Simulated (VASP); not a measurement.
# CdTe (F-43m) in VASP: single point with PBE

Aim: the single point of CdTe with PBE.

All numbers are computed with VASP 6.6.1; they aren't measurements. Logs are shortened: lines on timing, memory, paths and dates and some standing lists are left out, and cuts for length are marked.

**The experiment to reproduce.**

A printed reference work, data compilation reports, for a bulk crystal of CdTe at 0 K: band gap 1.607 eV.

The results are compared with them further down.

## (1) The cell of the first run

The structure is cubic, space group F-43m (No. 216). Conventional cell: a = 6.617 Å, b = 6.617 Å, c = 6.617 Å, α = 90.00°, β = 90.00°, γ = 90.00°. Within 3.8 Å of Cd (site symmetry -43m) lie 4 Te at 2.87 Å. Te (site symmetry -43m) has 4 Cd at 2.87 Å within 3.8 Å.

## (2) Single point, PBE

The input, INCAR:

```
SYSTEM = CdTe
PREC = Accurate ; ENCUT = 500
EDIFF = 1E-6 ; ISMEAR = 0
SIGMA = 0.05 ; LREAL = .False.
LASPH = .True. ; NELM = 120
ALGO = Normal ; ISIF = 2
LWAVE = .False. ; LCHARG = .True.
GGA = PE ; LELF = .True.
LVHAR = .True. ; NBANDS = 16
GGA_COMPAT = .False.
```

The input, KPOINTS:

```
Automatic mesh
0
Gamma
  10 10 10
  0 0 0
```

The input, POSCAR:

```
CdTe
1.0
    0.0000000000      3.3086867292      3.3086867292
    3.3086867292      0.0000000000      3.3086867292
    3.3086867292      3.3086867292      0.0000000000
Cd Te
1 1
Direct
    0.0000000000      0.0000000000      0.0000000000
    0.7500000000      0.7500000000      0.7500000000
```

Potentials or basis: VASP PAW PBE potentials, release 64 (Cd, Te).

Command:

```bash
$ cat potpaw_PBE.64/Cd/POTCAR potpaw_PBE.64/Te/POTCAR > POTCAR
$ mpirun -np 1 vasp_std > vasp.out
```

OUTCAR:

```text
SYSTEM = CdTe
   PREC = Accurate
   ENCUT = 500
   EDIFF = 1E-6
   ISMEAR = 0
   LREAL = .False.
   LASPH = .True.
   NELM = 120
   ISIF = 2
   GGA = PE

 ion  position               nearest neighbor table
   1  0.000  0.000  0.000-   2 2.87   2 2.87   2 2.87   2 2.87
   2  0.750  0.750  0.750-   1 2.87   1 2.87   1 2.87   1 2.87

  LATTYP: Found a face centered cubic cell.
 ALAT       =     6.6173734584

  Lattice vectors:

 A1 = (   0.0000000000,   3.3086867292,   3.3086867292)
 A2 = (   3.3086867292,   0.0000000000,   3.3086867292)
 A3 = (   3.3086867292,   3.3086867292,   0.0000000000)

Analysis of symmetry for initial positions (statically):
=====================================================================
 Subroutine PRICEL returns:
 Original cell was already a primitive cell.

 Routine SETGRP: Setting up the symmetry group for a
 face centered cubic supercell.

 Subroutine GETGRP returns: Found 24 space group operations
 (whereof 24 operations were pure point group operations)
 out of a pool of 48 trial point group operations.

The static configuration has the point symmetry T_d .

Analysis of symmetry for dynamics (positions and initial velocities):
=====================================================================
 Subroutine PRICEL returns:
 Original cell was already a primitive cell.

 Routine SETGRP: Setting up the symmetry group for a
 face centered cubic supercell.

 Subroutine GETGRP returns: Found 24 space group operations
 (whereof 24 operations were pure point group operations)
 out of a pool of 48 trial point group operations.

The dynamic configuration has the point symmetry T_d .

 Subroutine INISYM returns: Found 24 space group operations
 (whereof 24 operations are pure point group operations),
 and found     1 'primitive' translations

----------------------------------------------------------------------------------------

                                     Primitive cell

  volume of cell :      72.4431

  direct lattice vectors                    reciprocal lattice vectors
     0.000000000  3.308686729  3.308686729    -0.151117359  0.151117359  0.151117359
     3.308686729  0.000000000  3.308686729     0.151117359 -0.151117359  0.151117359
     3.308686729  3.308686729  0.000000000     0.151117359  0.151117359 -0.151117359

  length of vectors
     4.679189646  4.679189646  4.679189646     0.261742944  0.261742944  0.261742944

  position of ions in fractional coordinates (direct lattice)
[... 79 lines left out ...]
   EDIFF  = 0.1E-05   stopping-criterion for ELM
   LREAL  =      F    real-space projection
   EDIFFG = 0.1E-04   stopping-criterion for IOM
   NSW    =      0    number of steps for IOM
   IBRION =     -1    ionic relax: 0-MD 1-quasi-New 2-CG
   NFREE  =      0    steps in history (QN), initial steepest desc. (CG)
   ISIF   =      2    stress and relaxation
   ISYM   =      2    0-nonsym 1-usesym 2-fastsym
   POTIM  = 0.5000    time-step for ionic-motion
   TEBEG  =    0.0;   TEEND  =   0.0 temperature during run
   PSTRESS=    0.0 pullay stress
   NELECT =      18.0000    total number of electrons
   NUPDOWN=      -1.0000    fix difference up-down
   EMIN   =  10.00;   EMAX   =-10.00  energy-range for DOS
   EFERMI =   0.00;   METHOD = LEGACY
   ISMEAR =     0;   SIGMA  =   0.05  broadening in eV -4-tet -1-fermi 0-gaus
   EFERMI_NEDOS =   21; number of points for ismear=-14 and -15
   IALGO  =     38    algorithm
   IMIX   =      4    mixing-type and parameters
     AMIX     =   0.40;   BMIX     =  1.00
     AMIX_MAG =   1.60;   BMIX_MAG =  1.00
  volume/ion in A,a.u.               =      36.22       244.44
  Fermi-wavevector in a.u.,A,eV,Ry     =   1.029201  1.944907 14.412023  1.059254
  Thomas-Fermi vector in A             =   2.163236
   LORBIT       =      0    0 simple, 1 ext, 2 COOP (PROOUT), +10 PAW based schemes
   GGA     = PE    functional components
   LHFCALC =     F    Hartree Fock is set to
   AEXX    =    0.0000 exact exchange contribution
   IVDW    =     0    specifies the selected vdW correction
   LEPSILON=     F    determine dielectric tensor
   LRPA    =     F    only Hartree local field effects (RPA)
 non-spin polarized calculation
 Gauss-broadening in eV      SIGMA  =   0.05
  energy-cutoff  :      500.00
  volume of cell :       72.44
 maximum number of plane-waves:      1855
 NGX is ok and might be reduce to    36

 number of electron      18.0000006 magnetization

 Free energy of the ion-electron system (eV)
  ---------------------------------------------------
  ext. energy  EPLUGINS =         0.00000000
  ---------------------------------------------------
  free energy    TOTEN  =        -4.81275928 eV

  energy without entropy =       -4.81275928  energy(sigma->0) =       -4.81275928

 E-fermi :   2.0691     XC(G=0):  -8.3111

 val. band max:        1.7995536916   @ k =   0.0000   0.0000   0.0000
 cond. band min:       2.3839072747   @ k =   0.0000   0.0000   0.0000
 fundamental gap:      0.5843535832
 Fermi energy:         2.0691151117

 k-point     1 :       0.0000    0.0000    0.0000
  band No.  band energies     occupation
      1      -9.0364      2.00000
      2      -6.2898      2.00000
      3      -6.2898      2.00000
      4      -6.2898      2.00000
      5      -6.0727      2.00000
      6      -6.0727      2.00000
[... 433 lines left out ...]
      3      -6.1881      2.00000
      4      -6.1319      2.00000
      5      -6.0536      2.00000
      6      -5.8368      2.00000
[... 8 lines left out ...]
     15      12.1692      0.00000
     16      13.2224      0.00000

 [... further k-points ...]

------------------------ aborting loop because EDIFF is reached ----------------------------------------

  FORCE on cell =-STRESS in cart. coord.  units (eV):
  Direction    XX          YY          ZZ          XY          YZ          ZX
  --------------------------------------------------------------------------------------
  -------------------------------------------------------------------------------------
  Total        0.0572215      0.0572215      0.0572215      0.0000000     -0.0000000     -0.0000000
  in kB        1.2655315      1.2655315      1.2655315      0.0000000     -0.0000000     -0.0000000
  external PRESSURE =       1.2655315 kB  Pullay stress =       0.0000000 kB

 VOLUME and BASIS-vectors are now :
 -----------------------------------------------------------------------------
  energy-cutoff  :      500.00
  volume of cell :       72.44
      direct lattice vectors                 reciprocal lattice vectors
     0.000000000  3.308686729  3.308686729    -0.151117359  0.151117359  0.151117359
     3.308686729  0.000000000  3.308686729     0.151117359 -0.151117359  0.151117359
     3.308686729  3.308686729  0.000000000     0.151117359  0.151117359 -0.151117359

 POSITION                                       TOTAL-FORCE (eV/Angst)
 -----------------------------------------------------------------------------------
      0.00000      0.00000      0.00000         0.000000      0.000000     -0.000000
      4.96303      4.96303      4.96303        -0.000000     -0.000000      0.000000
 -----------------------------------------------------------------------------------
    total drift:                               -0.000000     -0.000000      0.000000

  FREE ENERGIE OF THE ION-ELECTRON SYSTEM (eV)
  ---------------------------------------------------
  free  energy   TOTEN  =        -4.8127592810 eV

  energy  without entropy=       -4.8127592810  energy(sigma->0) =       -4.81275928
```

stdout:

```text
POSCAR found type information on POSCAR CdTe
 POSCAR found :  2 types and       2 ions
 scaLAPACK will be used
 LDA part: xc-table for (Slater+PW92), standard interpolation
 POSCAR, INCAR and KPOINTS ok, starting setup
 FFT: planning ... GRIDC
 FFT: planning ... GRID_SOFT
 FFT: planning ... GRID
 WAVECAR not read
 entering main loop
```

Run time: 74 s. Hardware: 1 thread of Intel Xeon (Emerald Rapids), shared host; peak memory 0.23 GiB.

What came out:

```yaml
Free_energy: -4.8128 eV
Pressure: 0.1 GPa
Band_gap_on_the_k_mesh: 0.58 eV
```

Caveat: semilocal functionals underestimate gaps, and a narrow one can read as zero; spin-orbit coupling is left out, which moves the levels of the heavy elements.

## (3) Comparison with measurements

Step 2. Against the measured gap of CdTe, 1.607 eV (0 K; a printed reference work, data compilation), the calculated 0.58 eV is off by -1.02 eV. So large a miss can be the level of theory's own, or it may mean another phase, state or a wrong row. Spin-orbit coupling on Cd, Te is left out. The value is that of PBE, without temperature or zero-point motion. Semilocal functionals fall short of measured gaps as a rule.
